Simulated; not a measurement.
Geometry optimisation: input, command and trajectory.

```yaml
crystal:
  lattice:
    - [0.0, 3.5843072603, 3.5843072603]
    - [3.5843072603, 0.0, 3.5843072603]
    - [3.5843072603, 3.5843072603, 0.0]
  atoms:
    - { symbol: Ni, position: [0.5, 0.5, 0.5] }
    - { symbol: Ni, position: [0.75, 0.75, 0.75] }
    - { symbol: O, position: [0.625, 0.625, 0.625] }
    - { symbol: O, position: [0.125, 0.625, 0.625] }
    - { symbol: O, position: [0.625, 0.625, 0.125] }
    - { symbol: O, position: [0.625, 0.125, 0.625] }
basis:
  ecutwfc: 420
kpoints:
  mp_grid: { grid: [4, 4, 4] }
hamiltonian:
  xc: pbe
scf:
  occupations: { method: gaussian, width: 0.1 }
  lower_state_search: "off"
output:
  forces: true
  stress: true
  eigenvalues: true
relax:
  adjacent_minimum: "off"
  f_tol: 0.04
  max_steps: 70
  cell: { stress_tol: 0.4 }
```

```bash
dft run input.yaml --threads 1 --pin off --max-ram 2560MiB --backend cpu --events-out ev --progress --plain --runs-dir out
```

All numbers below come from DFT PBE, scalar-relativistic, plane waves, PAW.

Of 9 frames 9 are shown, positions in Å and forces in eV/Å; the SCF threshold varies from step to step. Steps run on the plane waves of an earlier cell, with a Pulay correction in the pressure. The basis is chosen afresh for the last frame, the zero of the energies, and at times for earlier ones too; energy and pressure step there, also at an unchanged geometry. Here that happened at steps 6 (-75 meV/atom, 4.9 GPa), 9 (-4 meV/atom, 0.1 GPa); the frames before carry an error of that size.

```xyz
6
Lattice="0.0000 3.5843 3.5843 3.5843 0.0000 3.5843 3.5843 3.5843 0.0000" Properties=species:S:1:pos:R:3:forces:R:3 pbc="T T T" step=1 free_energy_over_end_meV_per_atom=860.06 pressure_GPa=59.82
Ni    3.5843    3.5843    3.5843    0.0000    0.0000    0.0000
Ni    5.3765    5.3765    5.3765    0.0000    0.0000    0.0000
O     4.4804    4.4804    4.4804    0.0000    0.0000    0.0000
O     4.4804    2.6882    2.6882    0.0000    0.0000    0.0000
O     2.6882    2.6882    4.4804    0.0000    0.0000    0.0000
O     2.6882    4.4804    2.6882    0.0000    0.0000    0.0000
6
Lattice="0.0000 3.7619 3.7619 3.7619 0.0000 3.7619 3.7619 3.7619 0.0000" Properties=species:S:1:pos:R:3:forces:R:3 pbc="T T T" step=2 free_energy_over_end_meV_per_atom=269.86 pressure_GPa=23.66
Ni    3.7619    3.7619    3.7619    0.0000    0.0000    0.0000
Ni    5.6428    5.6428    5.6428    0.0000    0.0000    0.0000
O     4.7024    4.7024    4.7024    0.0000    0.0000    0.0000
O     4.7024    2.8214    2.8214    0.0000    0.0000    0.0000
O     2.8214    2.8214    4.7024    0.0000    0.0000    0.0000
O     2.8214    4.7024    2.8214    0.0000    0.0000    0.0000
6
Lattice="0.0000 3.8990 3.8990 3.8990 0.0000 3.8990 3.8990 3.8990 0.0000" Properties=species:S:1:pos:R:3:forces:R:3 pbc="T T T" step=3 free_energy_over_end_meV_per_atom=101.69 pressure_GPa=5.26
Ni    3.8990    3.8990    3.8990    0.0000    0.0000    0.0000
Ni    5.8484    5.8484    5.8484    0.0000    0.0000    0.0000
O     4.8737    4.8737    4.8737    0.0000    0.0000    0.0000
O     4.8737    2.9242    2.9242    0.0000    0.0000    0.0000
O     2.9242    2.9242    4.8737    0.0000    0.0000    0.0000
O     2.9242    4.8737    2.9242    0.0000    0.0000    0.0000
6
Lattice="0.0000 3.9420 3.9420 3.9420 0.0000 3.9420 3.9420 3.9420 0.0000" Properties=species:S:1:pos:R:3:forces:R:3 pbc="T T T" step=4 free_energy_over_end_meV_per_atom=91.56 pressure_GPa=0.57
Ni    3.9420    3.9420    3.9420    0.0000    0.0000    0.0000
Ni    5.9129    5.9129    5.9129    0.0000    0.0000    0.0000
O     4.9274    4.9274    4.9274    0.0000    0.0000    0.0000
O     4.9274    2.9565    2.9565    0.0000    0.0000    0.0000
O     2.9565    2.9565    4.9274    0.0000    0.0000    0.0000
O     2.9565    4.9274    2.9565    0.0000    0.0000    0.0000
6
Lattice="0.0000 3.9473 3.9473 3.9473 0.0000 3.9473 3.9473 3.9473 0.0000" Properties=species:S:1:pos:R:3:forces:R:3 pbc="T T T" step=5 free_energy_over_end_meV_per_atom=91.62 pressure_GPa=0.01
Ni    3.9473    3.9473    3.9473    0.0000    0.0000    0.0000
Ni    5.9209    5.9209    5.9209    0.0000    0.0000    0.0000
O     4.9341    4.9341    4.9341    0.0000    0.0000    0.0000
O     4.9341    2.9605    2.9605    0.0000    0.0000    0.0000
O     2.9605    2.9605    4.9341    0.0000    0.0000    0.0000
O     2.9605    4.9341    2.9605    0.0000    0.0000    0.0000
6
Lattice="0.0000 3.9473 3.9473 3.9473 0.0000 3.9473 3.9473 3.9473 0.0000" Properties=species:S:1:pos:R:3:forces:R:3 pbc="T T T" step=6 free_energy_over_end_meV_per_atom=16.44 pressure_GPa=4.90
Ni    3.9473    3.9473    3.9473    0.0000    0.0000    0.0000
Ni    5.9209    5.9209    5.9209    0.0000    0.0000    0.0000
O     4.9341    4.9341    4.9341    0.0000    0.0000    0.0000
O     4.9341    2.9605    2.9605    0.0000    0.0000    0.0000
O     2.9605    2.9605    4.9341    0.0000    0.0000    0.0000
O     2.9605    4.9341    2.9605    0.0000    0.0000    0.0000
6
Lattice="0.0000 3.9949 3.9949 3.9949 0.0000 3.9949 3.9949 3.9949 0.0000" Properties=species:S:1:pos:R:3:forces:R:3 pbc="T T T" step=7 free_energy_over_end_meV_per_atom=4.05 pressure_GPa=1.47
Ni    3.9949    3.9949    3.9949    0.0000    0.0000    0.0000
Ni    5.9924    5.9924    5.9924    0.0000    0.0000    0.0000
O     4.9937    4.9937    4.9937    0.0000    0.0000    0.0000
O     4.9937    2.9962    2.9962    0.0000    0.0000    0.0000
O     2.9962    2.9962    4.9937    0.0000    0.0000    0.0000
O     2.9962    4.9937    2.9962    0.0000    0.0000    0.0000
6
Lattice="0.0000 4.0177 4.0177 4.0177 0.0000 4.0177 4.0177 4.0177 0.0000" Properties=species:S:1:pos:R:3:forces:R:3 pbc="T T T" step=8 free_energy_over_end_meV_per_atom=3.74 pressure_GPa=0.03
Ni    4.0177    4.0177    4.0177    0.0000    0.0000    0.0000
Ni    6.0265    6.0265    6.0265    0.0000    0.0000    0.0000
O     5.0221    5.0221    5.0221    0.0000    0.0000    0.0000
O     5.0221    3.0132    3.0132    0.0000    0.0000    0.0000
O     3.0132    3.0132    5.0221    0.0000    0.0000    0.0000
O     3.0132    5.0221    3.0132    0.0000    0.0000    0.0000
6
Lattice="0.0000 4.0177 4.0177 4.0177 0.0000 4.0177 4.0177 4.0177 0.0000" Properties=species:S:1:pos:R:3:forces:R:3 pbc="T T T" step=9 free_energy_over_end_meV_per_atom=0.00 pressure_GPa=0.09
Ni    4.0177    4.0177    4.0177    0.0000    0.0000    0.0000
Ni    6.0265    6.0265    6.0265    0.0000    0.0000    0.0000
O     5.0221    5.0221    5.0221    0.0000    0.0000    0.0000
O     5.0221    3.0132    3.0132    0.0000    0.0000    0.0000
O     3.0132    3.0132    5.0221    0.0000    0.0000    0.0000
O     3.0132    5.0221    3.0132    0.0000    0.0000    0.0000
```

The start puts this composition into another compound's structure type, which needn't suit it. The cell swells from 15.3 to 21.6 Å³ an atom, so the end can be far from any stable crystal. At the end the space group is Fd-3m (tolerance 0.05 Å).

Time: 22 s on 1 thread of Arm Neoverse V1 (shared host), peak memory 0.38 GiB.

The k mesh is coarse. Spin polarisation was left out, and a magnetic state may lie lower.